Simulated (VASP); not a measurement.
Write the native input for VASP 6.6.1 that does the following.

* Task: relaxation of the atoms
* Functional: PBE
* Potentials or basis: VASP PAW PBE potentials, release 64 (Si, Co)
* Cutoff: 520 eV
* k mesh: 13 × 13 × 1
* Occupations: methfessel-paxton, width 0.1 eV
* Spin: no spin polarisation
* Further INCAR settings: ALGO = Fast; EDIFF = 1e-07; IBRION = 2; EDIFFG = -0.02; NSW = 40

The structure of CoSi2 lies in POSCAR:

```
CoSi2
1.0
    3.8402969286      0.0000000000      0.0000000000
   -1.9201484643      3.3257946983      0.0000000000
    0.0000000000      0.0000000000     33.0720000000
Si Co
14 7
Direct
    0.6666666667      0.3333333333      0.1965408805
    0.3333333333      0.6666666667      0.2432268989
    0.0000000000      0.0000000000      0.2899129173
    0.6666666667      0.3333333333      0.3365989357
    0.3333333333      0.6666666667      0.3832849540
    0.0000000000      0.0000000000      0.4299709724
    0.6666666667      0.3333333333      0.4766569908
    0.3333333333      0.6666666667      0.5233430092
    0.0000000000      0.0000000000      0.5700290276
    0.6666666667      0.3333333333      0.6167150460
    0.3333333333      0.6666666667      0.6634010643
    0.0000000000      0.0000000000      0.7100870827
    0.6666666667      0.3333333333      0.7567731011
    0.3333333333      0.6666666667      0.8034591195
    0.0000000000      0.0000000000      0.2198838897
    0.3333333333      0.6666666667      0.3132559265
    0.6666666667      0.3333333333      0.4066279632
    0.0000000000      0.0000000000      0.5000000000
    0.3333333333      0.6666666667      0.5933720368
    0.6666666667      0.3333333333      0.6867440735
    0.0000000000      0.0000000000      0.7801161103
```

The cell was built by a generator and needn't be a form met in nature.

The input as run:

INCAR

```
ALGO = Fast
EDIFF = 1E-7
EDIFFG = -0.02
ENCUT = 520
GGA = PE
IBRION = 2
ISIF = 2
ISMEAR = 1
KPAR = 4
LASPH = T
LCHARG = F
LREAL = F
LWAVE = F
NELM = 100
NSW = 40
PREC = Accurate
SIGMA = 0.1
```

KPOINTS

```
k-points
0
Gamma
  13 13 1
```

Potentials or basis: VASP PAW PBE potentials, release 64 (Si, Co).

Launch:

```sh
$ cat potpaw_PBE.64/Si/POTCAR potpaw_PBE.64/Co/POTCAR > POTCAR
$ mpirun -np 4 vasp_std > vasp.out
```

It gave:

```
Energy gained by relaxing    : 8.0 meV/atom
Ionic steps                  : 17
Largest force after relaxing : 0.006 eV/Å
Band gap on the k mesh       : none (metal or under the smearing width)
```

Run time: 73 min on 4 MPI ranks on AMD EPYC 9R45 96-Core Processor (Zen 5) (shared host), peak memory 0.84 GiB a rank.
